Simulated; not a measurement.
Method: DFT PBE, scalar-relativistic, plane waves, PAW. Cutoff 420 eV, Γ-centred meshes of about 0.25 Å⁻¹ or finer for metals and 0.3 Å⁻¹ for insulators (2π included), Gaussian smearing. No spin polarisation.

These are static total energies at zero pressure.

Compare these two cells of Mg₂BeS₅, each relaxed at this level.

A.

```cif
data_structure
_symmetry_space_group_name_H-M 'I4/mmm'
_symmetry_Int_Tables_number 139
_cell_length_a 4.9086
_cell_length_b 4.9086
_cell_length_c 11.2882
_cell_angle_alpha 90.000
_cell_angle_beta 90.000
_cell_angle_gamma 90.000
_cell_volume 271.98
loop_
_atom_site_label
_atom_site_type_symbol
_atom_site_symmetry_multiplicity
_atom_site_Wyckoff_symbol
_atom_site_fract_x
_atom_site_fract_y
_atom_site_fract_z
_atom_site_occupancy
Mg1 Mg 4 d 0.00000 0.50000 0.25000 1
Be1 Be 2 b 0.50000 0.50000 0.00000 1
S1 S 4 e 0.50000 0.50000 0.19596 1
S2 S 4 c 0.00000 0.50000 0.00000 1
S3 S 2 a 0.00000 0.00000 0.00000 1
```

B.

```cif
data_structure
_symmetry_space_group_name_H-M 'Fmm2'
_symmetry_Int_Tables_number 42
_cell_length_a 4.9949
_cell_length_b 22.1858
_cell_length_c 5.0631
_cell_angle_alpha 90.000
_cell_angle_beta 90.000
_cell_angle_gamma 90.000
_cell_volume 561.07
loop_
_atom_site_label
_atom_site_type_symbol
_atom_site_symmetry_multiplicity
_atom_site_Wyckoff_symbol
_atom_site_fract_x
_atom_site_fract_y
_atom_site_fract_z
_atom_site_occupancy
Mg1 Mg 8 c 0.00000 0.11340 0.89649 1
Be1 Be 4 a 0.50000 0.00000 0.97146 1
S1 S 4 a 0.50000 0.00000 0.37870 1
S2 S 8 c 0.00000 0.40011 0.89487 1
S3 S 8 b 0.25000 0.25000 0.39252 1
```

Problem. Which would you expect to be lower, and how large is the difference?

Solution. A is lower, by 43 meV/atom. A has space group I4/mmm (No. 139), 17.0 Å³/atom and no gap on its mesh; B has space group Fmm2 (No. 42), 17.5 Å³/atom and no gap. Counting S atoms around Be and Mg (those within 1.25 times the shortest such distance or 1.15 times the sum of covalent radii; a plus sign parts nearer from farther groups), A has Mg 4+2, Be 2+4 and B has Mg 5, Be 1+2+2. Both come from trial cells of a structure search, whose lowest cell (P1, 18.6 Å³/atom) lies 69 meV/atom below the lower of the two.

Weakly bound directions are ill-defined at this level, which has no dispersion term (Fmm2), and this can change margins and order among such cells. With atoms moved at random, B (by 112 meV/atom) fell into a lower structure. A had no clear such test and can be a saddle point. Some types were kept out of the candidates beforehand, so the set may lack a known form.

A's advantage of 43 meV/atom ranks two unfavourable sulfur arrangements rather than identifying a ground state. With Mg and Be both divalent, five sulfurs are too many for all to be sulfide, so the excess should form short, localised S-S bonds. Neither cell has them: A holds a planar net of stretched S-S contacts, and B a nearly square sulfur sheet between Mg-Be-S slabs. Such evenly spaced nets leave S p bands partly filled, which accounts for the missing gaps, whereas a polysulfide of these metals would normally be an insulator.

B's slabs already balance their own charge, leaving the sheet formally neutral and weakly held. A's net carries negative charge and binds directly to the cations, which may explain its lower energy, though missing dispersion attraction in B could contribute as well. B's fall of 112 meV/atom brings it level with the search's lowest cell, probably through sulfur pairing or chain formation. Stability against separation into MgS, BeS and sulfur remains untested.

Time and hardware: 3 of the runs behind this (PBE cell relaxation; inputs of 8 atoms) needed 67 s to 5.5 min of wall time each, on one thread of Intel Xeon 6975P-C (Granite Rapids). Launch command: `dft run input.yaml --threads 1 --pin off --max-ram 2560MiB --backend cpu --events-out ev --progress --plain --runs-dir out`. The hosts were shared, so the times are rough. The program was a development build.
